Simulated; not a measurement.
## LaN in the zincblende structure

Level of theory: DFT, PBE, scalar-relativistic, no spin polarisation; plane waves to 420 eV with PAW datasets, Γ-centred 10×10×10 mesh, 0.05 eV Gaussian smearing. The datasets are the program's generated set soft_2.

```
La N
1.0
     0.00000    2.80646    2.80646
     2.80646    0.00000    2.80646
     2.80646    2.80646    0.00000
La N
1 1
Direct
  0.00000 0.00000 0.00000
  0.25000 0.25000 0.25000
```

This is a trial structure; measured cells of the compound in the Crystallography Open Database are in space group Fm-3m (rock salt).

The cell is relaxed to zero pressure at this level.

The cell has space group F-43m (read at 0.01 Å). In it the stress is 0.00, 0.00, 0.00, 0.00, 0.00, 0.00 GPa and the largest force component 0.000 eV/Å. Each change below starts from this cell, without further relaxation. Stress is in GPa, positive in compression, in the order xx, yy, zz, yz, xz, xy; energies are counted from the cell above.

Question: What happens when atom 2 (N) is moved by 0.08 Å along z?

Answer: The energy changes by 15.7 meV per cell, and the force on it along the shift is -0.393 eV/Å (−F/u = 4.91 eV/Å²). Stress: 0.23, 0.23, 0.08, 0.00, 0.00, -0.95. The gap on the mesh goes from 1.17 eV to 1.16 eV.
```
atom  Fx (eV/Å)     Fy      Fz
 La1      0.000  0.000   0.393
  N2      0.000  0.000  -0.393
```
In a harmonic crystal the energy would rise by −½F·u = ½ × 4.91 × 0.08² eV = 15.7 meV, which matches.

Question: One atom was moved along a Cartesian axis, and these forces appeared. Which atom, and about how far?
```
atom  Fx (eV/Å)      Fy     Fz
 La1      0.000  -0.245  0.000
  N2      0.000   0.245  0.000
```

Answer: Atom 1 (La) is moved by 0.05 Å along y; the energy changes by 6.1 meV per cell. Moving the other atom the opposite way is the same thing.

Question: A single strain component, atoms carried along, gave the stress 0.03, 0.03, 0.01, 0.00, 0.00, -0.78. Which component, and about how large?

Answer: An engineering strain of 2 % in xy; the energy changes by 2.2 meV per cell.

Question: What stress follows from an engineering strain of -1 % in yy, atoms carried along?

Answer: 0.82, 0.99, 0.82, 0.00, 0.00, 0.00 GPa; the energy changes by 1.4 meV per cell.
The change of the stress over the strain gives a clamped-atom stiffness of about 99 GPa for this component, a secant value that lies under the elastic constant in tension and over it in compression, by several per cent for each per cent of strain.
In a harmonic crystal the energy would rise by V(½Cε² − σ₀ε), with σ₀ the stress of the unstrained cell, = 1.4 meV, which matches.

Question: All atoms and the cell are disturbed at random:
```xyz
2
Lattice="-0.0290 2.7703 2.7834 2.8097 0.0041 2.7503 2.8333 2.7609 -0.0196" Properties=species:S:1:pos:R:3 pbc="T T T"
La   -0.0453    0.0170   -0.0353
N     1.4488    1.3669    1.4138
```
Give the energy change, the stress and the forces.

Answer: 50.2 meV per cell; stress 1.57, 2.22, 2.04, -1.52, 1.32, -1.07 GPa.
| atom | Fx (eV/Å) | Fy | Fz |
| --- | --- | --- | --- |
| La1 | 0.530 | -0.313 | 0.406 |
| N2 | -0.530 | 0.313 | -0.406 |

Question: All atoms and the cell are disturbed at random:
```xyz
2
Lattice="0.0110 2.8419 2.7640 2.8610 -0.0207 2.7957 2.8186 2.8312 0.0217" Properties=species:S:1:pos:R:3 pbc="T T T"
La   -0.0058   -0.0129   -0.0220
N     1.4285    1.4260    1.4173
```
Give the energy change, the stress and the forces.

Answer: 11.2 meV per cell; stress -0.91, -1.04, -0.58, 0.05, -0.99, -0.08 GPa. The gap on the mesh goes from 1.17 eV to 1.14 eV.
```tsv
atom	Fx (eV/Å)	Fy	Fz
La1	0.035	0.171	0.167
N2	-0.035	-0.171	-0.167
```

Semilocal functionals underestimate band gaps, commonly by a third or more. No spin–orbit coupling, a notable omission for heavy elements.

Time and hardware: 7 timed runs behind this (PBE single point; inputs of 2 atoms) took 4.3 to 21 s of wall time each (median 11 s), on 2 threads of Arm Neoverse N1. Launch command: `dft run input.yaml --threads 2 --pin off --max-ram 2662MiB --backend cpu --events-out ev --progress --plain --runs-dir out`. The hosts were shared, and the program was a development build.
